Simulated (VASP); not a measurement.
# CsI: screened Coulomb integrals of an active space by constrained RPA

CsI, molecule in box, 2 atoms in the cell.

| Functional | Screened Coulomb integral, mean over all pairs of target states (eV) | Bare Coulomb integral, mean over all pairs (eV) |
|---|---|---|
| LDA | 2.44 | 7.67 |
| PBE | 2.39 | 7.65 |
| r2SCAN | 3.64 | 7.68 |
| PBE0 | 4.35 | 7.65 |
| HSE06 | 3.66 | 7.65 |

Limits: bands 7 and 8 have equal energies, and equal levels are mixed arbitrarily, so single integrals with them aren't fixed; the molecule sits in a small periodic box, whose images bear on all the integrals, and no larger one was tried.

## Input of the first row

INCAR.step1:
```
SYSTEM = CsI
ENCUT = 350
PREC = Accurate
ISMEAR = -1
SIGMA = 0.02
LASPH = .TRUE.
EDIFF = 1E-7
GGA = CA
ALGO = Normal
NELM = 150
LWAVE = .TRUE.
LCHARG = .FALSE.
```

INCAR.step2, as INCAR.step1 but for:
```
- ALGO = Normal
- NELM = 150
+ ALGO = Exact
+ NELM = 1
+ NBANDS = 128
+ LOPTICS = .TRUE.
```

INCAR.step3:
```
SYSTEM = CsI
ENCUT = 350
PREC = Accurate
ISMEAR = -1
SIGMA = 0.02
LASPH = .TRUE.
GGA = CA
ALGO = CRPA
NBANDS = 128
ENCUTGW = 90
PRECFOCK = Fast
LOCALIZED_BASIS = BLOCH
LWAVE = .FALSE.
LCHARG = .FALSE.
NCRPA_BANDS = 7 8 9
NTARGET_STATES = 7 8 9
```

KPOINTS:
```
k-points
0
Gamma
  1 1 1
```

POSCAR:
```
CsI
1.0
    5.0000000000      0.0000000000      0.0000000000
    0.0000000000      5.0000000000      0.0000000000
    0.0000000000      0.0000000000      8.3200000000
I Cs
1 1
Direct
    0.5000000000      0.5000000000      0.3007697100
    0.5000000000      0.5000000000      0.6992302900
```

Commands (each step's output is kept before the next begins):
```
cat potpaw_LDA.64/I_GW/POTCAR potpaw_LDA.64/Cs_sv_GW/POTCAR > POTCAR
cp INCAR.step1 INCAR
mpirun -np 4 vasp_std > vasp.out
cp INCAR.step2 INCAR
mpirun -np 4 vasp_std > vasp.out
cp INCAR.step3 INCAR
mpirun -np 4 vasp_std > vasp.out
```

Changes of the last row against the first:
```
(all steps)
- GGA = CA
+ GGA = PE
+ LHFCALC = True
+ HFSCREEN = 0.2
- cat potpaw_LDA.64/I_GW/POTCAR potpaw_LDA.64/Cs_sv_GW/POTCAR > POTCAR
+ cat potpaw_PBE.64/I_GW/POTCAR potpaw_PBE.64/Cs_sv_GW/POTCAR > POTCAR
```

VASP 6.6.1 took 33 s on 4 cores (Intel Xeon Platinum 8488C (Sapphire Rapids)), a shared host.
